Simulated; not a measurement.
## SiC: phonon runs at many settings, some unsound

These are results of an electronic-structure code, DFT PBEsol, scalar-relativistic, plane waves, PAW, not measurements. Settings: 420 eV plane-wave cutoff, Γ-centred 18×18×18 mesh, Fermi-Dirac smearing of 0.15 eV. No spin polarisation. Phonons by linear response, acoustic sum rule imposed.

The cell is fixed (symmetry leaves no force on the atoms) and stands under 15.3 GPa:
```yaml
crystal:
  lattice:
    - [0.00000, 1.98290, 1.98290]
    - [1.98290, 0.00000, 1.98290]
    - [1.98290, 1.98290, 0.00000]
  atoms:
    - { symbol: C, position: [0.00000, 0.00000, 0.00000] }
    - { symbol: Si, position: [0.50000, 0.50000, 0.50000] }
```

The cell is the ideal cubic rocksalt prototype; this isn't the usual structure of the compound. In a metal, frequencies and elastic constants depend on the k mesh and the smearing, soft modes and shear constants most.

At these settings the run gives the optical modes at Γ (cm⁻¹, by rank, those that always equal the one before left out, no LO field; i marks imaginary):
```csv
setting,mode 1
reference run,500
```

Question: One thing at a time is changed: finite displacements of 0.3 Å in the cell itself; occupations gaussian, width 1.5 eV; field response asked for; k mesh 1×1×1; at most 4 SCF iterations; occupations cold, width 0.3 eV. Some runs at doubtful settings were capped at 50 to 100 SCF iterations. What does each run give?

Answer:
```csv
setting,mode 1
finite displacements of 0.3 Å in the cell itself,500
"occupations gaussian, width 1.5 eV",499
field response asked for,stopped with an error
k mesh 1×1×1,568i
at most 4 SCF iterations,not converged
"occupations cold, width 0.3 eV",500
```
The reference run stands for the crystal at ordinary settings. Unsound on purpose: finite displacements of 0.3 Å in the cell itself; occupations gaussian, width 1.5 eV; field response asked for; k mesh 1×1×1; at most 4 SCF iterations. No effect at these digits: finite displacements of 0.3 Å in the cell itself; occupations cold, width 0.3 eV.

Cost: 7 runs of about 1.7 core-minutes in all, on Intel Xeon Platinum 8375C (Ice Lake) (shared hosts).